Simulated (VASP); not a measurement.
# CuCl in VASP: how settings move the PBE single point

The PBE single point of CuCl built on the zincblende prototype, under +2.0 % strain along x alone is repeated with altered inputs. Which of them can be trusted?

Code: VASP 6.6.1. PAW datasets, plane waves. (Simulation; spin polarisation is off (in the reference).)

## Step 1: The system as given

The cell comes from an earlier relaxation with r2SCAN in another program, then strained, with the atoms relaxed again. Some of the altered inputs switch spin polarisation on.

It is tetragonal, I-4m2 (No. 119); a = 3.788 Å, c = 5.465 Å in the conventional setting, 19.61 Å³ an atom. Near Cu stand 4 Cl at 2.34 Å; near Cl stand 4 Cu at 2.34 Å.

The structure in full:

```xyz
2
Lattice="0.0000 2.6788 2.6788 2.7323 0.0000 2.6788 2.7323 2.6788 0.0000" Properties=species:S:1:pos:R:3 pbc="T T T"
Cu    0.0000    0.0000    0.0000
Cl    1.3662    1.3394    1.3394
```

## Step 2: Baseline

INCAR

```
ENCUT = 520.000000
SIGMA = 0.020000
EDIFF = 1.00e-07
GGA = PE
PREC = Accurate
IBRION = -1
ISIF = 2
ISMEAR = -1
NBANDS = 16
NELM = 120
NSW = 0
LASPH = .TRUE.
LCHARG = .FALSE.
LWAVE = .FALSE.
LREAL = .FALSE.
```

KPOINTS

```
KPOINTS created by Atomic Simulation Environment
0
Gamma
8 8 8
0 0 0
```

POSCAR

```
Cu Cl
 1.0000000000000000
     0.0000000000000000    2.6787561796000001    2.6787561796000001
     2.7323313032000001    0.0000000000000000    2.6787561796000001
     2.7323313032000001    2.6787561796000001    0.0000000000000000
 Cu  Cl
   1   1
Cartesian
  0.0000000000000000  0.0000000000000000  0.0000000000000000
  1.3661656516000000  1.3393780897999998  1.3393780897999998
```

A file KPOINTS_OPT adds named points for the levels; it doesn't enter the self-consistent loop.

Potentials: the recommended PBE PAW datasets, 18 valence electrons.

On the command line:

```console
$ mpirun -np 1 vasp_std
```

The closing lines of the self-consistent loop in OSZICAR:

```text
DAV:  12    -0.633979619360E+01    0.17363E-05   -0.48465E-06  2976   0.303E-02    0.888E-03
DAV:  13    -0.633979634411E+01   -0.15051E-06   -0.19240E-06  2856   0.217E-02    0.330E-03
DAV:  14    -0.633979639864E+01   -0.54535E-07   -0.12110E-07  2072   0.661E-03
   1 F= -.63397964E+01 E0= -.63397964E+01  d E =-.349666E-08
```

Run time: 24 s. Hardware: 1 MPI rank of Intel Xeon Platinum 8488C, shared host; peak memory 0.18 GiB.

Values of the reference: energy (σ→0) -6.3398 eV, pressure 0.99 GPa, gap on the mesh 0.56 eV.

## Step 3: Altered input 1

INCAR: that of step 2 with these lines changed.

```diff
@@ -9,3 +9,2 @@
 NBANDS = 16
-NELM = 120
 NSW = 0
@@ -15 +14,2 @@
 LREAL = .FALSE.
+NELM = 85
```

KPOINTS

```
KPOINTS created by Atomic Simulation Environment
0
Gamma
6 6 6
0 0 0
```

POSCAR is that of step 2.

On the command line:

```console
$ mpirun -np 1 vasp_std
```

Printed to the terminal (iteration lines stand in OSZICAR):

```text
POSCAR found type information on POSCAR CuCl
 POSCAR found :  2 types and       2 ions
 LDA part: xc-table for (Slater+PW92), standard interpolation
 POSCAR, INCAR and KPOINTS ok, starting setup
 FFT: planning ... GRIDC
 FFT: planning ... GRID_SOFT
 FFT: planning ... GRID
 WAVECAR not read
 entering main loop
```

OSZICAR:

```text
N       E                     dE             d eps       ncg     rms          rms(c)
DAV:   1     0.112496284653E+03    0.11250E+03   -0.85537E+03   976   0.137E+03
DAV:   2     0.254857433936E+01   -0.10995E+03   -0.99810E+02  1040   0.261E+02
DAV:   3    -0.634335065131E+01   -0.88919E+01   -0.87676E+01  1320   0.767E+01
DAV:   4    -0.654428605604E+01   -0.20094E+00   -0.20080E+00  1120   0.114E+01
DAV:   5    -0.655188810552E+01   -0.76020E-02   -0.76011E-02  1432   0.239E+00    0.540E+00
DAV:   6    -0.642111685258E+01    0.13077E+00   -0.14303E+00  1152   0.322E+01    0.315E+00
DAV:   7    -0.634064109646E+01    0.80476E-01   -0.46027E-01  1032   0.179E+01    0.186E+00
DAV:   8    -0.633898897869E+01    0.16521E-02   -0.13887E-02  1472   0.117E+00    0.694E-01
DAV:   9    -0.633885124315E+01    0.13774E-03   -0.30554E-03  1328   0.145E+00    0.625E-02
DAV:  10    -0.633890053675E+01   -0.49294E-04   -0.44040E-04  1496   0.394E-01    0.337E-02
DAV:  11    -0.633895222480E+01   -0.51688E-04   -0.93226E-05  1288   0.116E-01    0.151E-02
DAV:  12    -0.633895054256E+01    0.16822E-05   -0.46845E-06  1504   0.296E-02    0.824E-03
DAV:  13    -0.633895071857E+01   -0.17601E-06   -0.17007E-06  1544   0.208E-02    0.297E-03
DAV:  14    -0.633895076885E+01   -0.50281E-07   -0.99374E-08   960   0.580E-03
   1 F= -.63389508E+01 E0= -.63389508E+01  d E =-.789123E-08
```

Parts of OUTCAR:

```text
k-points           NKPTS =     30   k-points in BZ     NKDIM =     30   number of bands    NBANDS=     16

   NELECT =      18.0000    total number of electrons

   dimension x,y,z NGX =    28 NGY =   28 NGZ =   28
   dimension x,y,z NGXF=    56 NGYF=   56 NGZF=   56

  energy-cutoff  :      520.00
  volume of cell :       39.21
      direct lattice vectors                 reciprocal lattice vectors
     0.000000000  2.678756180  2.678756180    -0.182993914  0.186653792  0.186653792
     2.732331303  0.000000000  2.678756180     0.182993914 -0.186653792  0.186653792
     2.732331303  2.678756180  0.000000000     0.182993914  0.186653792 -0.186653792

 k-points in reciprocal lattice and weights: KPOINTS created by Atomic Simulation Env
   0.00000000  0.00000000  0.00000000       0.005
   0.16666667  0.00000000  0.00000000       0.037
   0.33333333  0.00000000  0.00000000       0.037
   0.50000000  0.00000000  0.00000000       0.019
   0.16666667  0.16666667  0.00000000       0.019
   0.33333333  0.16666667  0.00000000       0.074
   0.50000000  0.16666667  0.00000000       0.074
  -0.33333333  0.16666667 -0.00000000       0.074
[... 22 more k-points ...]

 E-fermi :   4.2885

 k-point     1 :       0.0000    0.0000    0.0000
  band No.  band energies     occupation
      1     -13.0960      2.00000
      2      -1.0093      2.00000
      3      -0.9762      2.00000
      4      -0.9762      2.00000
      5       2.4681      2.00000
      6       2.4941      2.00000
      7       3.9760      2.00000
      8       4.0027      2.00000
      9       4.0027      2.00000
     10       4.5578      0.00000
     11      10.7229      0.00000
     12      10.7574      0.00000
     13      10.7574      0.00000
     14      15.5909      0.00000
     15      15.8859      0.00000
     16      16.7765      0.00000

 k-point     2 :       0.1667    0.0000    0.0000
  band No.  band energies     occupation
      1     -12.9880      2.00000
      2      -1.4892      2.00000
      3      -0.9968      2.00000
      4      -0.9630      2.00000
      5       2.4588      2.00000
      6       2.4789      2.00000
      7       3.4585      2.00000
      8       3.8610      2.00000
      9       3.8739      2.00000
     10       5.5655      0.00000
     11      10.2297      0.00000
     12      11.0426      0.00000
     13      11.0968      0.00000
     14      14.9136      0.00000
     15      15.1071      0.00000
     16      16.9620      0.00000

 k-point     3 :       0.3333    0.0000    0.0000
  band No.  band energies     occupation
      1     -12.7588      2.00000
      2      -2.3267      2.00000
      3      -1.0008      2.00000
      4      -0.9417      2.00000
      5       2.4957      2.00000
      6       2.5000      2.00000
      7       2.8666      2.00000
      8       3.5854      2.00000
      9       3.5950      2.00000
     10       6.6766      0.00000
     11      10.2450      0.00000
     12      11.2115      0.00000
     13      11.3523      0.00000
     14      15.4761      0.00000
     15      15.5009      0.00000
     16      16.0018      0.00000

[... the tables of k-points 4 to 30 left out ...]

  Total        0.2074462      0.2625677      0.2625677     -0.0000000      0.0000000      0.0000000
  in kB        8.4759083     10.7280822     10.7280822     -0.0000000      0.0000000      0.0000000
  external PRESSURE =       9.9773575 kB  Pullay stress =       0.0000000 kB

 POSITION                                       TOTAL-FORCE (eV/Angst)
 -----------------------------------------------------------------------------------
      0.00000      0.00000      0.00000        -0.000000     -0.000000     -0.000000
      1.36617      1.33938      1.33938         0.000000      0.000000      0.000000
 -----------------------------------------------------------------------------------
    total drift:                               -0.000002     -0.000001     -0.000001

  FREE ENERGIE OF THE ION-ELECTRON SYSTEM (eV)
  ---------------------------------------------------
  free  energy   TOTEN  =        -6.3389507689 eV

  energy  without entropy=       -6.3389507610  energy(sigma->0) =       -6.33895076
```

Run time: 13 s. Hardware: 1 MPI rank of Intel Xeon Platinum 8488C, shared host; peak memory 0.16 GiB.

Changed: NELM = 85, mesh 6×6×6. VASP runs to the end. Against the reference the energy moves by +0.4 meV/atom.

## Step 4: Altered input 2

INCAR: that of step 2 with these lines changed.

```diff
@@ -8,3 +8,2 @@
 ISMEAR = -1
-NBANDS = 16
 NELM = 120
@@ -15 +14,5 @@
 LREAL = .FALSE.
+NBANDS = 13
+ISPIN = 2
+MAGMOM = 1 1
+ISYM = 3
```

KPOINTS is that of step 2.

POSCAR is that of step 2.

On the command line:

```console
$ mpirun -np 1 vasp_std
```

Standard output, without the iteration lines:

```text
POSCAR found type information on POSCAR CuCl
 POSCAR found :  2 types and       2 ions
 LDA part: xc-table for (Slater+PW92), standard interpolation
 POSCAR, INCAR and KPOINTS ok, starting setup
 FFT: planning ... GRIDC
 FFT: planning ... GRID_SOFT
 FFT: planning ... GRID
 WAVECAR not read
 entering main loop
|                     _     ____    _    _    _____     _                     |
|                    | |   | |_) | | |  | | | |  __    | |                    |
|                    |_|   |  _ <  | |  | | | | |_ |   |_|                    |
|                     _    | |_) | | |__| | | |__| |    _                     |
|                                                                             |
|                                                                             |
|     internal error in CHECK_FULL_KPOINTS: KPOINTS_FULL not properly         |
|     initialised                                                             |
|                                                                             |
|     If you are not a developer, you should not encounter this problem.      |
|     Please submit a bug report.                                             |
|                                                                             |
 -----------------------------------------------------------------------------

1
```

OSZICAR:

```text
N       E                     dE             d eps       ncg     rms          rms(c)
DAV:   1     0.123419254206E+03    0.12342E+03   -0.87294E+03  3068   0.171E+03
DAV:   2     0.569472889766E+01   -0.11772E+03   -0.11006E+03  3201   0.302E+02
DAV:   3    -0.577300339221E+01   -0.11468E+02   -0.11242E+02  4017   0.103E+02
DAV:   4    -0.612365728968E+01   -0.35065E+00   -0.35017E+00  3483   0.175E+01
DAV:   5    -0.613826816678E+01   -0.14611E-01   -0.14609E-01  4485   0.390E+00
```

Wall time 14 s (1 MPI rank of Intel Xeon Platinum 8488C, shared host); peak memory 0.17 GiB.

Changed: NBANDS = 13, ISPIN = 2, MAGMOM = 1 1, ISYM = 3. VASP stops with an error.

## Step 5: Altered input 3

INCAR: that of step 2 with these lines changed.

```diff
@@ -9,3 +9,2 @@
 NBANDS = 16
-NELM = 120
 NSW = 0
@@ -15 +14,10 @@
 LREAL = .FALSE.
+ISYM = 0
+BMIX = 0.5
+LDAU = .TRUE.
+LDAUTYPE = 2
+LDAUL = 2 -1
+LDAUU = 6.0 0
+LDAUJ = 0 0
+LMAXMIX = 4
+NELM = 81
```

KPOINTS

```
KPOINTS created by Atomic Simulation Environment
0
Gamma
4 4 4
0 0 0
```

POSCAR is that of step 2.

On the command line:

```console
$ mpirun -np 1 vasp_std
```

Standard output, without the iteration lines:

```text
POSCAR found type information on POSCAR CuCl
 POSCAR found :  2 types and       2 ions
 LDA part: xc-table for (Slater+PW92), standard interpolation
 POSCAR, INCAR and KPOINTS ok, starting setup
 FFT: planning ... GRIDC
 FFT: planning ... GRID_SOFT
 FFT: planning ... GRID
 WAVECAR not read
 entering main loop
```

OSZICAR:

```text
N       E                     dE             d eps       ncg     rms          rms(c)
DAV:   1     0.121200305235E+03    0.12120E+03   -0.86188E+03  1152   0.142E+03
DAV:   2     0.536201537018E+01   -0.11584E+03   -0.10610E+03  1256   0.271E+02
DAV:   3    -0.473404281754E+01   -0.10096E+02   -0.99999E+01  1480   0.851E+01
DAV:   4    -0.494755272210E+01   -0.21351E+00   -0.21334E+00  1464   0.123E+01
DAV:   5    -0.495498495527E+01   -0.74322E-02   -0.74320E-02  1504   0.247E+00    0.388E+00
DAV:   6    -0.490025329734E+01    0.54732E-01   -0.78780E-02  1864   0.624E+00    0.247E+00
DAV:   7    -0.490204667694E+01   -0.17934E-02   -0.51520E-02  1680   0.342E+00    0.117E+00
DAV:   8    -0.490213292922E+01   -0.86252E-04   -0.96735E-03  1576   0.310E+00    0.374E-01
DAV:   9    -0.490211782737E+01    0.15102E-04   -0.20062E-03  1728   0.139E+00    0.561E-02
DAV:  10    -0.490214394518E+01   -0.26118E-04   -0.19176E-04  1432   0.119E-01    0.203E-02
DAV:  11    -0.490216261020E+01   -0.18665E-04   -0.23192E-05  1440   0.388E-02    0.513E-03
DAV:  12    -0.490216318948E+01   -0.57928E-06   -0.19351E-06  1624   0.370E-02    0.290E-03
DAV:  13    -0.490216308744E+01    0.10204E-06   -0.38155E-07  1416   0.457E-03    0.142E-03
DAV:  14    -0.490216311800E+01   -0.30565E-07   -0.64316E-09   896   0.176E-03
   1 F= -.49021631E+01 E0= -.49021631E+01  d E =-.100487E-11
```

OUTCAR, selected sections:

```text
k-points           NKPTS =     36   k-points in BZ     NKDIM =     36   number of bands    NBANDS=     16

   NELECT =      18.0000    total number of electrons

   dimension x,y,z NGX =    28 NGY =   28 NGZ =   28
   dimension x,y,z NGXF=    56 NGYF=   56 NGZF=   56

  energy-cutoff  :      520.00
  volume of cell :       39.21
      direct lattice vectors                 reciprocal lattice vectors
     0.000000000  2.678756180  2.678756180    -0.182993914  0.186653792  0.186653792
     2.732331303  0.000000000  2.678756180     0.182993914 -0.186653792  0.186653792
     2.732331303  2.678756180  0.000000000     0.182993914  0.186653792 -0.186653792

 k-points in reciprocal lattice and weights: KPOINTS created by Atomic Simulation Env
   0.00000000  0.00000000  0.00000000       0.016
   0.25000000  0.00000000  0.00000000       0.031
   0.00000000 -0.25000000  0.00000000       0.031
  -0.25000000 -0.25000000 -0.25000000       0.031
   0.00000000  0.00000000 -0.25000000       0.031
   0.50000000  0.00000000  0.00000000       0.016
   0.00000000  0.50000000 -0.00000000       0.016
   0.50000000  0.50000000  0.50000000       0.016
[... 28 more k-points ...]

 E-fermi :   3.3186

 k-point     1 :       0.0000    0.0000    0.0000
  band No.  band energies     occupation
      1     -13.0690      2.00000
      2      -1.5724      2.00000
      3      -1.5478      2.00000
      4      -1.5478      2.00000
      5       0.8425      2.00000
      6       0.8630      2.00000
      7       2.8046      2.00000
      8       2.8327      2.00000
      9       2.8327      2.00000
     10       4.7096      0.00000
     11      10.8640      0.00000
     12      10.9024      0.00000
     13      10.9024      0.00000
     14      15.3383      0.00000
     15      15.6382      0.00000
     16      16.8987      0.00000

 k-point     2 :       0.2500    0.0000    0.0000
  band No.  band energies     occupation
      1     -12.8618      2.00000
      2      -2.1252      2.00000
      3      -1.4997      2.00000
      4      -1.4628      2.00000
      5       0.8420      2.00000
      6       0.8513      2.00000
      7       1.6913      2.00000
      8       2.5148      2.00000
      9       2.5311      2.00000
     10       6.3699      0.00000
     11      10.1518      0.00000
     12      11.3056      0.00000
     13      11.4129      0.00000
     14      14.7304      0.00000
     15      14.8292      0.00000
     16      16.3432      0.00000

 k-point     3 :       0.0000   -0.2500    0.0000
  band No.  band energies     occupation
      1     -12.8618      2.00000
      2      -2.1252      2.00000
      3      -1.4997      2.00000
      4      -1.4628      2.00000
      5       0.8420      2.00000
      6       0.8513      2.00000
      7       1.6913      2.00000
      8       2.5148      2.00000
      9       2.5311      2.00000
     10       6.3699      0.00000
     11      10.1518      0.00000
     12      11.3056      0.00000
     13      11.4129      0.00000
     14      14.7304      0.00000
     15      14.8292      0.00000
     16      16.3432      0.00000

[... the tables of k-points 4 to 36 left out ...]

  Total        0.3624396      0.4198622      0.4198593      0.0000248      0.0000288      0.0000310
  in kB       14.8086870     17.1548778     17.1547587      0.0010121      0.0011779      0.0012659
  external PRESSURE =      16.3727745 kB  Pullay stress =       0.0000000 kB

 POSITION                                       TOTAL-FORCE (eV/Angst)
 -----------------------------------------------------------------------------------
      0.00000      0.00000      0.00000        -0.000023     -0.000027     -0.000024
      1.36617      1.33938      1.33938         0.000023      0.000027      0.000024
 -----------------------------------------------------------------------------------
    total drift:                               -0.000014     -0.000014     -0.000016

  FREE ENERGIE OF THE ION-ELECTRON SYSTEM (eV)
  ---------------------------------------------------
  free  energy   TOTEN  =        -4.9021631180 eV

  energy  without entropy=       -4.9021631180  energy(sigma->0) =       -4.90216312
```

It took 17 s on 1 MPI rank of Intel Xeon Platinum 8488C, shared host; peak memory 0.16 GiB.

Changed: ISYM = 0, BMIX = 0.5, LDAU = .TRUE., LDAUTYPE = 2, LDAUL = 2 -1, LDAUU = 6.0 0, LDAUJ = 0 0, LMAXMIX = 4, NELM = 81, mesh 4×4×4. The run ends normally. Its total energy is on another scale than the reference's; the pressure goes from 1.0 to 1.6 GPa, the gap on the mesh goes from 0.56 to 1.88 eV. These settings are too coarse to quote the result as the crystal's.

(Part 1 of 2 ends here.)
